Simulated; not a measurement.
## Yb on a Mg site in GdMg2

Level of theory: PBEsol, collinear spin, scalar-relativistic; plane waves to 420 eV (PAW set soft_2), k-mesh 3×3×3.

The relaxed host crystal (no gap at this level of theory):

```xyz
6
Lattice="0.0000 4.2524 4.2524 4.2524 0.0000 4.2524 4.2524 4.2524 0.0000" Properties=species:S:1:pos:R:3 pbc="T T T"
Gd    6.3785    6.3785    6.3785
Gd    4.2524    4.2524    4.2524
Mg    1.0631    1.0631    1.0631
Mg    1.0631    3.1893    3.1893
Mg    3.1893    1.0631    3.1893
Mg    3.1893    3.1893    1.0631
```

Supercell of 24 atoms, rows of the matrix [[-1,1,1],[-1,1,-1],[-1,-1,1]] times the cell vectors; Yb on a Mg site at (0.125, 0.125, 0.125) in fractions of the cell above. Atoms are relaxed at the host's cell, from a start shaken by 0.03 Å near the defect.

Q: How does the lattice relax around the defect?

A: Distances from the Yb atom (Å), by shell of the perfect crystal:

```
shell  perfect crystal  relaxed, charge 0
 6 Mg             3.01               3.09
 6 Gd             3.53               3.54
```

```json
{"charge": "0", "moment of the cell (μB)": "60.52", "moment on Yb (μB)": "0.04", "4f electrons on Yb": "13.8", "gap of the cell on the mesh (eV)": "0.00"}
```

Q: What do these numbers say about the valence and the carriers?

A: At charge 0 the moment on Yb would suit Yb2+, but the cell's moment of 60.5 μB shows that further unpaired electrons or holes are there (moments: 8 Gd of 7.23).

Formation energy of the neutral defect: 0.47 eV, taking atoms from and to the elements' standard states (no corrections for gases), so it belongs to those chemical potentials alone.

Caveats: 4f shell without a U, which puts 4f levels too near the Fermi level; Gd without a U keeps its half-filled shell, but its 4f levels lie too near the Fermi level; open f or d shells may hold a state above the lowest; state may not be the lowest; small supercell, so energies and levels can be off by tenths of an eV; one random start near the defect, so other minima are possible.

Yb is best read as divalent here: 13.8 4f electrons and a moment of only 0.04 μB point to an essentially filled 4f shell. The large cell moment therefore doesn't indicate an open shell on Yb or defect-bound carriers. It comes from the parallel half-filled 4f shells of Gd, with the excess probably due to conduction states of Gd 5d character, polarised by intra-atomic 4f–5d exchange. Since Yb2+ replaces a divalent metal in a metallic host, little change in electron count is expected, and any charge disturbance is screened locally.

The main mismatch is one of size. Divalent Yb is much larger than Mg, and it pushes the neighbouring Mg shell out from 3.01 to 3.09 Å, while the Gd shell hardly moves. The resulting compression probably contributes to the positive formation energy of 0.47 eV. In Laves phases the larger atom normally takes the roomier site, here that of Gd, but without a calculation for Yb on that site the preference remains untested.

Wall-clock times, where recorded: PBEsol cell relaxation (6 atoms), 13 s; PBEsol single point (24 atoms), 26 s; PBEsol relaxation (24 atoms), 11 min. They ran on 8 threads of Arm Neoverse V1. Launch command: `dft run input.yaml --threads 8 --pin off --max-ram 14336MiB --backend cpu --events-out ev --progress --plain --runs-dir out`. Each time covers all that its run computed. The machines were shared, and the program was a development build.
